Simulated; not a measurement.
The calculation used an electronic-structure code, DFT PBE, scalar-relativistic, plane waves, PAW. Settings: cutoff 420 eV, Γ-centred meshes spaced at most about 0.3 Å⁻¹, and about 0.25 Å⁻¹ or finer for metals (2π included), Gaussian smearing. No spin polarisation.

All energies are static (0 K, no zero-point motion).

Compare these two cells of Cd₂HgSe₃, each relaxed at this level.

A. Space group P6_3mc (No. 186), hexagonal, a = 4.399 Å, c = 21.539 Å. Around Cd on its first site lie 4 Se at 2.69–2.70 Å; Cd on its second site is surrounded by 4 Se at 2.69 Å; Hg has 4 Se at 2.70–2.71 Å; Se on its first site is surrounded by 3 Cd at 2.69 Å and 1 Hg at 2.71 Å; around Se on its second site lie 1 Cd at 2.70 Å and 3 Hg at 2.70 Å; 1 more site not described.

B. Space group P3m1 (No. 156), trigonal, a = 4.399 Å, c = 10.758 Å. Cd on its first site has 4 Se at 2.69 Å; Cd on its second site has 4 Se at 2.69 Å; around Hg lie 4 Se at 2.70–2.71 Å; Se on its first site has 4 Cd at 2.69 Å; Se on its second site is surrounded by 3 Cd at 2.69 Å and 1 Hg at 2.71 Å; 1 more site not described.

Task: Which would you expect to be lower, and how large is the difference?

Result: They are level within the accuracy (3 meV/atom apart, with B the lower in these runs). A has Cd and Hg ordered on wurtzite sites, space group P6_3mc (No. 186), 30.1 Å³/atom and no gap on its mesh; B has Cd and Hg ordered on zinc blende sites, space group P3m1 (No. 156), 30.0 Å³/atom and no gap. Both come from invented guesses.

The k mesh leaves some 4 meV/atom of noise in the energy of each metallic cell. These runs have no spin–orbit coupling, which can matter for Hg. Cells relaxed within their symmetry can be saddle points.
